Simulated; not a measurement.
This input for rocksalt-structured YSb was spoiled on purpose:

```yaml
crystal:
  lattice:
    - [0.0, 3.1011371727, 3.1011371727]
    - [3.1011371727, 0.0, 3.1011371727]
    - [3.1011371727, 3.1011371727, 0.0]
  atoms:
    - { symbol: "Y", position: [0.5, 0.5, 0.5], spin: 2.0 }
    - { symbol: Sb, position: [0.0, 0.0, 0.0] }
basis:
  ecutwfc: 420
  ecutrho_ratio: 4
kpoints:
  mp_grid: { grid: [10, 10, 10] }
hamiltonian:
  xc: pbe
scf:
  occupations: { method: gaussian, width: 0.05 }
  max_iter: 60
output:
  forces: true
  stress: true
```

Launched as:
```sh
dft run input.yaml --threads 4 --pin off --max-ram 7168MiB --backend cpu --events-out ev --progress --plain --runs-dir out
```

Q: What is wrong with it?

A: A moment without spin polarisation. Against the sound input: magnetization: {"noncollinear": true, "spin_orbit": true} → null; crystal.atoms[0].spin: 2.0 (the cap on iterations is only a precaution).

What the program printed:

```
Error: inconsistent input (magnetization.spin_polarized): false but per-atom `spin:`, `per_species`, `initial_magnetization`, `magnetic_field`, or `spin_locking` is set
```

The input was refused before any iteration. Run time: 0.02 s on 4 threads of Arm Neoverse V2, with other jobs on the host, peak memory 0.03 GiB. The run before the change (PBE with spin–orbit coupling, 420 eV, 10×10×10 mesh) gave:

```tsv
run	P (GPa)	gap on the mesh (eV)	cell moment (μB)	largest force component (eV/Å)
sound	0.0	metal	0.00 (no moment typed)	0.000
```

The start was a prototype's sites filled with these elements; the Crystallography Open Database holds the compound in this structure.
